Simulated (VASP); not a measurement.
# Ru: self-consistent run

Ru, P-3m1 (no. 164), 2 atoms in the cell. RPBE; PAW potentials Ru_pv (PBE set).

The cell is changed on purpose: last atom moved by 0.08 Å along z, cell strained by -1.0% along z.

What the run is for: energy.

## Input

INCAR:
```
GGA = RP
ISMEAR = 0
SIGMA = 0.04
LWAVE = F
LCHARG = F
ISIF = 2
PREC = Accurate
LASPH = T
LREAL = F
ALGO = Normal
EDIFF = 1E-8
NELM = 120
GGA_COMPAT = F
ENCUT = 620
KPAR = 2
NBANDS = 34
ADDGRID = F
```

KPOINTS:
```
Automatic mesh
0
Gamma
  22 22 12
  0 0 0
```

POSCAR:
```
Ru
1.0
    2.7058000000      0.0000000000      0.0000000000
   -1.3529000000      2.3432915376      0.0000000000
    0.0000000000      0.0000000000      4.2390810000
Ru
2
Direct
    0.6666666700      0.3333333300      0.7500000000
    0.3333333300      0.6666666700      0.2686832900
```

Commands:
```
cat potpaw_PBE.64/Ru_pv/POTCAR > POTCAR
mpirun -np 2 vasp_std > vasp.out
```

## Result

- Pressure (GPa): 13.68
- Gap on the mesh (eV): 0.000
- Fermi level (eV): 13.118

The largest force is 1.163 eV/A.

VASP 6.6.1 took 375 s on 2 cores (AMD EPYC 7R43 (Zen 3)), a shared host.
